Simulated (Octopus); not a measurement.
# MoP (P4/mmm) in Octopus: reference runs

Aim: a first look at MoP with PBE, on the cell as given.

All numbers are computed with Octopus 16.4; they aren't measurements. Logs are shortened: lines on timing, memory, paths and dates and some standing lists are left out, and cuts for length are marked.

## Step 1: The structure

The structure is tetragonal, space group P4/mmm (No. 123). The conventional cell has a = 3.519 Å, b = 3.519 Å, c = 2.541 Å, α = 90.00°, β = 90.00°, γ = 90.00°. Mo (site symmetry 4/mmm) has 4 P at 2.49 Å and 2 Mo at 2.54 Å as nearest neighbours. P (site symmetry 4/mmm) has 4 Mo at 2.49 Å and 2 P at 2.54 Å as nearest neighbours.

The cell was built by a generator and needn't be a form met in nature.

## Step 2: Single point, PBE

inp

```
CalculationMode = gs
UnitsOutput = eV_Angstrom
PeriodicDimensions = 3
ExperimentalFeatures = yes
PseudopotentialSet = pseudodojo_pbe
%LatticeParameters
 1*angstrom | 1*angstrom | 1*angstrom
%
%LatticeVectors
 3.5188 | 0 | 0
 0 | 3.5188 | 0
 0 | 0 | 2.54139
%
%ReducedCoordinates
 "Mo" | 0.5 | 0.5 | 0.5
 "P" | 0 | 0 | 0.5
%
%Spacing
 0.12133793*angstrom | 0.12133793*angstrom | 0.12101857*angstrom
%
DerivativesOrder = 8
%KPointsGrid
 8 | 8 | 10
%
KPointsUseSymmetries = yes
XCFunctional = gga_x_pbe + gga_c_pbe
SmearingFunction = fermi_dirac
Smearing = 0.05*eV
ExtraStates = 8
Eigensolver = chebyshev_filter
ConvRelDens = 3e-7
MaximumIter = 120
%Output
 density | cube
 elf | cube
 potential | cube
%
```

Potentials or basis: pseudodojo_pbe (PseudoDojo 0.5, PBE).

Launch:

```bash
$ OMP_NUM_THREADS=1 octopus > out.log
```

out.log:

```text
Running octopus

[... 13 lines left out ...]

Input: [AllElectronType = no]
Input: [PseudopotentialSet = pseudodojo_pbe]
Reading Coordinates from ReducedCoordinates block

****************************** Species *******************************
  Species 'Mo'
    type             : pseudopotential
    file             : 'Mo.upf'
    file format      : UPF2
    valence charge   : 14.0
    atomic number    :  42
    form on file     : kleinman-bylander
    lmax             : 2
    llocal           : -1
    projectors per l : 2
    total projectors : 6
    application form : kleinman-bylander
    orbitals         : 10
    bound orbitals   : 10

  Species 'P'
    type             : pseudopotential
    file             : 'P.upf'
    file format      : UPF2
    valence charge   : 5.0
    atomic number    :  15
    form on file     : kleinman-bylander
    lmax             : 2
    llocal           : -1
    projectors per l : 2
    total projectors : 6
    application form : kleinman-bylander
    orbitals         :  4
    bound orbitals   :  4

**********************************************************************

***************************** Symmetries *****************************
Space group No.  123
International: P4/mmm
Schoenflies: D4h^1
Info: The system has    16 symmorphic symmetries that can be used.
  Index                Rotation matrix                      Fractional translations
    1 :     1   0   0     0   1   0     0   0   1      0.000000    0.000000    0.000000
    2 :    -1   0   0     0  -1   0     0   0  -1      0.000000    0.000000    0.000000
    3 :     0   1   0    -1   0   0     0   0   1      0.000000    0.000000    0.000000
    4 :     0  -1   0     1   0   0     0   0  -1      0.000000    0.000000    0.000000
    5 :    -1   0   0     0  -1   0     0   0   1      0.000000    0.000000    0.000000
[... 296 lines left out ...]
#  State  KPoint  Eigenvalue [eV]  Occupation    Error
      1       1      -49.772182    2.000000   ( 7.3E-06)
      1       2      -49.771261    2.000000   ( 5.4E-05)
      1       4      -49.770347    2.000000   ( 6.1E-05)
      1       7      -49.769036    2.000000   ( 6.8E-05)
      1       9      -49.768140    2.000000   ( 2.2E-04)
      1      16      -49.766810    2.000000   ( 5.9E-05)
      1      14      -49.765977    2.000000   ( 2.8E-04)
      1      20      -49.765933    2.000000   ( 8.1E-05)
[... 23 lines left out ...]
     18      89       29.805570    0.000000   ( 3.9E-01)
     18       3       30.079403    0.000000   ( 2.7E-01)
     18       9       30.176320    0.000000   ( 3.5E-01)
     18      63       30.358143    0.000000   ( 3.1E-01)
     18      28       30.534638    0.000000   ( 3.0E-01)
     18      14       30.754337    0.000000   ( 3.3E-01)
     18      30       30.889247    0.000000   ( 3.1E-01)
     18      83       31.010599    0.000000   ( 2.5E-01)

Density of states:

----------------------%-----------------------------------------------
----------------------%-----------------------------------------------
----------------------%-----------------------------------------------
----------------------%-----------------------------------------------
----------------------%-----------------------------------------------
----------------------%------------------------------%----------------
%---------------------%-----------------------------%%----------------
%---------------------%------------------------%%%%%%%%-----%---------
%---------------------%-----------------%-----%%%%%%%%%%%%-%%%%-%-%---
%--------------------%%%----------------%%%--%%%%%%%%%%%%%%%%%%%%%%%--
                                                   ^

Fermi energy =    10.470025 eV

**********************************************************************

*********************** SCF CYCLE ITER #    2 ************************
 etot  = -2.10071938E+03 abs_ev   =  1.40E+01 rel_ev   =  7.02E-02
 ediff =        1.69E+00 abs_dens =  8.14E-01 rel_dens =  4.28E-02
Matrix vector products: 2250
Converged eigenvectors: 0
[... 163 lines left out ...]
*********************** SCF CYCLE ITER #   16 ************************
 etot  = -2.10018641E+03 abs_ev   =  1.96E-05 rel_ev   =  9.71E-08
 ediff =        2.30E-06 abs_dens =  1.48E-06 rel_dens =  7.79E-08
Matrix vector products: 2250
Converged eigenvectors: 20

#  State  KPoint  Eigenvalue [eV]  Occupation    Error
      1       1      -51.593372    2.000000   ( 2.4E-08)
      1       2      -51.592568    2.000000   ( 2.4E-08)
      1       4      -51.591771    2.000000   ( 5.5E-08)
      1       7      -51.590627    2.000000   ( 5.5E-08)
      1       9      -51.589845    2.000000   ( 5.6E-08)
      1      16      -51.588686    2.000000   ( 5.6E-08)
      1      14      -51.587954    2.000000   ( 5.7E-08)
      1      20      -51.587918    2.000000   ( 5.6E-08)
[... 23 lines left out ...]
     18      88       24.802907    0.000000   ( 3.3E-02)
     18      82       25.137761    0.000000   ( 1.3E-02)
     18      11       25.175747    0.000000   ( 3.0E-02)
     18      90       25.191666    0.000000   ( 2.8E-02)
     18      53       25.366558    0.000000   ( 2.7E-02)
     18      75       25.692820    0.000000   ( 3.1E-02)
     18      66       25.950847    0.000000   ( 4.4E-02)
     18       8       26.164088    0.000000   ( 1.9E-02)

Density of states:

-----------------------%----------------------------------------------
-----------------------%----------------------------------------------
-----------------------%----------------------------------------------
-----------------------%----------------------------------------------
-----------------------%----------------------------------------------
-----------------------%-------------------------------%--------------
%----------------------%-------------------------------%%-------------
%----------------------%--------------------------%%%%%%%-----%%%%----
%----------------------%-------------------------%%%%%%%%%-%%%%%%%%%--
%----------------------%%------------------%%%%-%%%%%%%%%%%%%%%%%%%%--
                                                      ^

Fermi energy =     9.656515 eV

**********************************************************************

Info: SCF converged in   16 iterations

** Warning:
**   Some of the states are not fully converged!

Info: Number of matrix-vector products:      36000
Info: Writing output to static/

Info: Finished writing information to 'restart/gs'.

Octopus emitted 21 warnings.
```

Wall time 8.2 min (1 thread of Arm Neoverse V2, shared host); peak memory 1.5 GiB.

What came out:

| Property | Result |
| --- | --- |
| Free energy | -2100.2018 eV |
| Band gap on the k mesh | none (metal or under the smearing width) |

Levels at points of the mesh, in eV from the Fermi level:
| k point | band 7 | band 8 | band 9 | band 10 | band 11 | band 12 | band 13 | band 14 |
| --- | --- | --- | --- | --- | --- | --- | --- | --- |
| (0.00, 0.00, 0.00) | -3.88 | -2.15 | -2.15 | -1.62 | 2.43 | 2.43 | 2.73 | 5.64 |
| (0.50, 0.00, 0.00) | -5.26 | -3.74 | 0.35 | 1.50 | 2.54 | 3.58 | 6.04 | 6.95 |
| (0.00, 0.00, 0.50) | -2.50 | -2.50 | -2.13 | -0.67 | 0.64 | 0.64 | 4.53 | 7.04 |
| (0.50, 0.50, 0.00) | -5.08 | -3.65 | 0.65 | 1.17 | 1.39 | 1.99 | 1.99 | 6.37 |
| (0.50, 0.00, 0.50) | -4.77 | -3.49 | -2.07 | -0.32 | 1.17 | 1.19 | 6.79 | 7.04 |
| (0.50, 0.50, 0.50) | -4.09 | -4.09 | -1.71 | -1.71 | 1.32 | 1.94 | 3.45 | 7.04 |
